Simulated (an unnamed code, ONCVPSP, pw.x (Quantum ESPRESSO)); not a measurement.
**Equation-of-state test of one ONCV potential (Ra (Z = 88))**

Ra (Z = 88), optimised norm-conserving Vanderbilt (ONCV), made with ONCVPSP 4.0.1.1 (patched build) (PBE, scalar-relativistic). Core [Xe] 4f14 5d10, reference 6s2 6p6 7s2. Waves: 6s+7s: rc 3.10 bohr, ncon 3, nbas 7, qcut 3.1 1/bohr, 2 projectors; 6p: rc 3.30 bohr, ncon 5, nbas 8, qcut 5 1/bohr, 1 projector; d scattering state at 0.33 Ha: rc 2.70 bohr, ncon 4, nbas 7, qcut 3.8 1/bohr, 2 projectors, debl 1.7 Ha; f scattering state at 0.28 Ha: rc 2.85 bohr, ncon 4, nbas 8, qcut 5.7 1/bohr, 1 projector. Local part: polynomial inside 1.95 bohr (lpopt 4, dvloc0 6 Ha). Core correction: Teter function, fcfact 5.5, rcfact 1.4.

In the d channel the program set the typed energies aside and used 0.050, 1.750 Ha.

Atomic tests: cutoffs needed: 6.9 Ha and 8.9 Ha (the cutoffs (Ha) at which the residual kinetic energy of the hardest occupied pseudo-wave falls to 1 and 0.1 mHa per electron); ghost test: no bound ghost flagged; GHOST(+) flagged for d at 455.7 eV; largest excitation error: +27 meV (all-electron minus pseudo) for 6s2 6p6 7s0 7p1, out of 4 test configurations.

Crystal test: bcc Ra in pw.x 7.5, no spin, 9³ k-points, Fermi–Dirac smearing 0.01 Ry, cutoffs 50/200 Ry. The reference is all-electron LAPW (unnamed code) with the same functional, mesh and smearing; V0 and B0 come from Birch–Murnaghan fits to the pressures at five volumes. Errors are pseudo minus all-electron; Δ is the rms difference of the E(V) curves that follow from these fits, minima aligned, over ±6 % about the mean V0. Mesh and smearing are coarse, so the numbers serve the comparison and aren't converged zero-temperature values; the lattice is a test structure that the element need not adopt.

```json
{"V (Å³/atom)": "64.820", "P all-electron (GPa)": "0.81", "P pseudo (GPa)": "0.81"}
{"V (Å³/atom)": "66.526", "P all-electron (GPa)": "0.56", "P pseudo (GPa)": "0.56"}
{"V (Å³/atom)": "68.232", "P all-electron (GPa)": "0.34", "P pseudo (GPa)": "0.33"}
{"V (Å³/atom)": "69.938", "P all-electron (GPa)": "0.13", "P pseudo (GPa)": "0.13"}
{"V (Å³/atom)": "71.644", "P all-electron (GPa)": "-0.05", "P pseudo (GPa)": "-0.06"}
```

All-electron: a0 = 5.221 Å (V0 = 71.15 Å³/atom), B0 = 7.5 GPa.

Pseudopotential: mean pressure error (GPa): -0.01; a0 (Å): 5.219; a0 error (%): -0.03; B0 error (%): +0.7; Δ (meV/atom): 0.1.

**Question.** At the middle volume, how do free energy and pressure move when the wave cutoff is lowered (ecutrho kept at four times it)?

**Answer.**

```
cutoff (Ry)  shift of F (meV/atom)  shift of P (GPa)
         22                   +2.1             -0.03
         30                   +0.5             -0.00
         40                   +0.1             -0.00
```

The run at the middle volume (35 k-points, 7 iterations) took about 34 s on one core of a shared host (Neoverse-N1, 64 threads, 124 GiB, load 55).
